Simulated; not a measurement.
# Levels of theory for PbO2 (1T monolayer)

All numbers come from an electronic-structure code. Simulation only: non-magnetic, and no claim that this is the phase found in nature.

Structure: PbO2 (1T monolayer), at its r2SCAN minimum. The sheet's in-plane cell has a = 3.369 Å, b = 3.369 Å (γ = 120.0°), and its outermost atoms lie 2.08 Å apart along the normal. Pb is surrounded by 6 O at 2.21 Å; O is surrounded by 3 Pb at 2.21 Å.

```xyz
3
Lattice="3.3690 0.0000 0.0000 -1.6845 2.9176 0.0000 0.0000 0.0000 28.7888" Properties=species:S:1:pos:R:3 pbc="T T F"
Pb    0.0000    0.0000    9.0000
O     0.0000    1.9451   10.0401
O     1.6845    0.9725    7.9599
```
Two periodic directions, a and b.

Relaxed lattice by functional, symmetry kept:
```json
{"functional": "PBE", "k mesh": "12×12×1", "a (Å)": "3.414", "thickness (Å)": "2.12"}
{"functional": "r2SCAN", "k mesh": "12×12×1", "a (Å)": "3.369", "thickness (Å)": "2.08"}
{"functional": "PBEsol", "k mesh": "12×12×1", "a (Å)": "3.368", "thickness (Å)": "2.11"}
{"functional": "LDA", "k mesh": "12×12×1", "a (Å)": "3.342", "thickness (Å)": "2.07"}
{"functional": "HSE06", "k mesh": "6×6×1", "a (Å)": "3.350", "thickness (Å)": "2.04"}
```

Band edges at fixed r2SCAN geometry:
```csv
level,k mesh,gap (eV),kind,edges,least direct gap (eV)
LDA,12×12×1,1.37,indirect,M–K (0.50) → Γ,1.69
PBE,12×12×1,1.44,indirect,M–K (0.50) → Γ,1.75
PBE+SOC,12×12×1,1.46,indirect,M–K (0.50) → Γ,1.71
r2SCAN,12×12×1,1.73,indirect,"(0.177, 0.406, 0) → Γ",2.00
HSE06,6×6×1,2.52,indirect,M → Γ,2.74
HSE06+SOC,6×6×1,2.53,indirect,M → Γ,2.70
PBE0,6×6×1,3.24,indirect,M → Γ,3.45
r2SCAN0,6×6×1,3.42,indirect,M → Γ,3.64
Hartree-Fock,6×6×1,9.59,indirect,M → Γ,9.87
```
PBE: smearing of 0.02 eV; the others have fixed occupations.
Wave cutoffs: 420 eV, 500 eV (r2SCAN, r2SCAN0).
Points off the special ones are mesh points or PBE's searched band edges, reused at the other levels.

HSE06 gives an indirect gap of 2.52 eV, from M to Γ; the least direct gap is 2.74 eV at Γ. Spin-orbit coupling changes the PBE gap by +0.02 eV, to 1.46 eV. Spin-orbit coupling changes the HSE06 gap by +0.01 eV, to 2.53 eV.

r2SCAN covers 27 % of the step from PBE to HSE06. For gaps to 0.1 eV, spin-orbit coupling (up to 0.04 eV here) can be left out. All these functionals give a gap of the same kind, indirect.

Only the levels marked +SOC include spin-orbit coupling.

Coordinates of k points refer to the reciprocal vectors of the primitive cell of the runs.

The meshes of the hybrids are coarse, so their gaps aren't converged to the digits shown.

Run times: 14 timed runs behind this (inputs of 3 atoms) took 3.5 s to 2.3 min of wall time each (median 16 s), on 2 threads of AMD EPYC 7R13 (Zen 3), plus one NVIDIA H100 GPU for 11 of the runs. Among them: LDA single point, 3.5 s on 2 threads; LDA relaxation, 7 s on one NVIDIA H100 GPU, with 2 threads; PBEsol relaxation, 8 s on one NVIDIA H100 GPU, with 2 threads; PBE0 single point, 19 s on one NVIDIA H100 GPU, with 2 threads; PBE relaxation, 43 s on one NVIDIA H100 GPU, with 2 threads; HSE06 relaxation, 2.3 min on one NVIDIA H100 GPU, with 2 threads. Each time covers all that its run computed. The hosts were shared with other jobs. The program was a development build.
